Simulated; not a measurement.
A crystal in the diamond structure was computed with r²SCAN (all-electron LAPW, point nucleus), no spin polarisation, no spin–orbit coupling, Fermi–Dirac smearing of 0.1 eV, k-spacing 0.17 to 0.19 Å⁻¹. It has a₀ = 5.761 Å and B₀ = 48 GPa.

(1) Which is it?
A. S
B. I
C. O
D. H
E. As

Results:

(1) A. The five: S 5.761 Å, 48 GPa; H 2.994 Å, 97 GPa; As 6.061 Å, 50 GPa; I 7.860 Å, 10.8 GPa; O 4.352 Å, 135 GPa.

Model structures, not the usual forms at ambient conditions (metastable or hypothetical): S, H, As, I, O.
